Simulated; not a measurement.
# Response of LaBi to small distortions

```
CELL_PARAMETERS angstrom
0.00000 3.70368 3.70368
3.70368 0.00000 3.70368
3.70368 3.70368 0.00000
ATOMIC_POSITIONS crystal
La 0.00000 0.00000 0.00000
Bi 0.25000 0.25000 0.25000
```

Atoms are numbered in the order listed.

The structure comes from a relaxation in the same program, started in the zincblende type, and has space group F-43m. Whether it is a known phase or the ground state wasn't checked.

No spin–orbit coupling, which matters for the heavy atoms here.

Theory: DFT, PBE, all-electron LAPW, scalar-relativistic.

Settings: a Γ-centred 10×10×10 k mesh, Fermi–Dirac smearing of 0.05 eV, basis error target 1 meV/atom, no spin polarisation.

The unchanged cell is at 0.01 GPa, so energy changes include a term −P ΔV where the volume moves.

x, y and z are the Cartesian axes of the cell as listed; fractional coordinates follow a strain, and an engineering shear is twice the off-diagonal strain component.

(1) One change gave: energy change +2 meV/atom; stress change (xx, yy, zz, yz, xz, xy) 0.61, 0.61, 0.62, 0.00, 0.00, 0.00 GPa, compression positive; gap on the k mesh 1.25 → 1.21 eV. Which change was it?
A. x and y strained by -1 %, z held
B. atom 2 (Bi) moved by (0.0300, 0.0000, 0.0000) Å
C. z strained by -3 % at fixed volume

Results:

(1) A. For z strained by -3 % at fixed volume: energy change under 1 meV/atom; stress change (xx, yy, zz, yz, xz, xy) -0.03, -0.03, -0.06, 0.00, 0.00, 0.00 GPa, compression positive; gap on the k mesh 1.25 → 1.19 eV. For atom 2 (Bi) moved by (0.0300, 0.0000, 0.0000) Å: energy change under 1 meV/atom; stress change (xx, yy, zz, yz, xz, xy) 0.00, 0.01, 0.01, -0.32, 0.00, 0.00 GPa, compression positive; change of the force on Bi2 (-0.114, 0.000, 0.000) eV/Å; gap on the k mesh 1.25 → 1.25 eV.

Run times: 4 timed runs behind this (inputs of 2 atoms) took 30 s to 2.6 min of wall time each, on one thread (processor not recorded). Launch command of the longest: `dft run input.yaml --threads 1 --pin off --max-ram 2048MiB --backend cpu --events-out ev --progress --plain --runs-dir out`. The program was a development build.
